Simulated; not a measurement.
The cell is AlB₂P₃ as one 6-atom ordering (Imm2) on the zincblende lattice; cell and atoms were relaxed with r2SCAN. Space group Imm2 (No. 44), orthorhombic; conventional cell a = 3.387 Å, b = 10.293 Å, c = 4.932 Å, 14.33 Å³ an atom. B has 4 P at 1.99–2.03 Å; P has 3 B at 1.99–2.03 Å and 1 Al at 2.35 Å; Al has 4 P at 2.29–2.35 Å; P has 2 B at 2.00 Å and 2 Al at 2.29 Å.

```xyz
6
Lattice="-1.6933 5.1466 2.4662 1.6933 -5.1466 2.4662 1.6933 5.1466 -2.4662" Properties=species:S:1:pos:R:3 pbc="T T T"
B     1.6933    1.7705    2.4795
P     0.0000    1.9161    1.3649
B     0.0000    3.3762    0.0134
P     1.6933    3.2305   -1.1012
Al    0.0000    0.0000    0.0080
P     0.0000    5.1466    0.9346
```

4 runs of the program on this cell differ in the functional (and in the settings that go with it). Levels are in eV from each run's valence top; v1 is the last filled band, c1 the first empty one.

Run A, mean stress 0.0 GPa (compression positive):
```tsv
point	v2	v1	c1	c2
Γ	-0.68	0.00	1.75	2.41
X	-1.83	-0.17	0.93	1.18
F₀	-3.38	-2.50	1.07	1.78
```

Run B, mean stress -1.0 GPa (compression positive):
```tsv
point	v2	v1	c1	c2
Γ	-0.69	0.00	2.29	2.95
X	-1.89	-0.18	1.36	1.68
F₀	-3.50	-2.56	1.51	2.24
```

Run C, mean stress -1.1 GPa (compression positive):
```tsv
point	v2	v1	c1	c2
Γ	-0.69	0.00	2.99	3.65
X	-1.90	-0.19	2.04	2.38
F₀	-3.53	-2.59	2.20	2.93
```

Run D, mean stress +1.1 GPa (compression positive):
```tsv
point	v2	v1	c1	c2
Γ	-0.67	0.00	1.50	2.14
X	-1.79	-0.15	0.67	0.97
F₀	-3.20	-2.38	0.83	1.51
```

Problem. Match the runs to PBE, r2SCAN, HSE06, PBE0.

Solution. A is r2SCAN, B is HSE06, C is PBE0, D is PBE. In order of the gap: PBE 0.50, r2SCAN 0.75, HSE06 1.16, PBE0 1.84 eV. The stress vanishes for r2SCAN, which relaxed the cell.

Spin-unpolarised throughout. Whether this structure exists isn't addressed.

The program warns that its thresholds are loose for a hybrid's stress.

Wall times with 6 atoms in the input: PBE band structure, 12 s; r2SCAN single point, 20 s; PBE relaxation, 34 s; r2SCAN relaxation, 50 s; PBE0 single point, 3.5 min; HSE06 single point, 4 min. They ran on 4 threads of Intel Xeon at 2.7 GHz. Launch command: `dft run input.yaml --threads 4 --pin off --max-ram 6451MiB --backend cpu --events-out ev --progress --plain --runs-dir out`. Each time covers all that its run computed. The hosts were shared, so the times are rough. The program was a development build.
